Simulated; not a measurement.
The elements of this relaxed trial crystal are hidden behind letters.

```
lattice vectors (Å)
   4.2510    0.0000    0.0000
   0.0000    4.2510    0.0000
   0.0000    0.0000    9.0043
fractional positions
X 0.5000 0.5000 0.3419
X 0.0000 0.0000 0.6660
X 0.5000 0.5000 0.9826
X 0.0000 0.0000 0.0097
Z 0.5000 0.5000 0.6519
Q 0.0000 0.0000 0.3479
```

These are results of DFT PBE, scalar-relativistic, plane waves, PAW, not measurements. Cutoff 420 eV, Γ-centred 8×8×4 mesh (6-atom cell), Gaussian smearing of 0.10 eV, no spin polarisation.

| Quantity | Value |
| --- | --- |
| Space group | P4mm (No. 99) |
| Conventional cell | a = 4.251 Å, c = 9.004 Å |
| Volume per atom | 27.12 Å³ |
| Density | 6.42 g/cm³ |
| Formation energy | −0.09 eV/atom |
| Gap on the 8×8×4 mesh of the 6-atom cell | 0 eV (a metal) |

Energies are uncorrected and count from the elements' standard states at the same level.

Question: X is a p-block element of period 5, Z is a p-block element of period 4 and Q is a p-block element of period 4. Which elements are they?

Answer: X = Sn, Z = As, Q = Se, so the formula is Sn4AsSe. Density times volume gives a mean mass of 6.42 × 27.12/1.6605 = 104.9 u per atom, and this set has 104.8 u. Sn on its first site has 1 As at 2.79 Å, 4 Se at 3.01 Å and 1 Sn at 3.24 Å; As has 1 Sn at 2.79 Å and 5 Sn at 2.98–3.01 Å; Se is surrounded by 6 Sn at 2.86–3.05 Å; 3 more sites not described. Swapping As and Se leaves the mass as it is, so only the distances can place them.

An odd number of electrons in the primitive cell allows no gap without spin; a larger cell or a magnetic state could open one. The cell is a metal run without spin; a magnetic state may lie lower. A later test with randomly moved atoms led to a structure 9 meV/atom lower, so this end is a saddle point or a shallow minimum.

Cost: of two of the runs behind this (PBE cell relaxation; inputs of 6 atoms), the shorter needed 2.2 min of wall time and the longer 3.5 min, on one thread of Arm Neoverse V2. Launch command: `dft run input.yaml --threads 1 --pin off --max-ram 2560MiB --backend cpu --events-out ev --progress --plain --runs-dir out`. The hosts were shared, and the program was a development build.
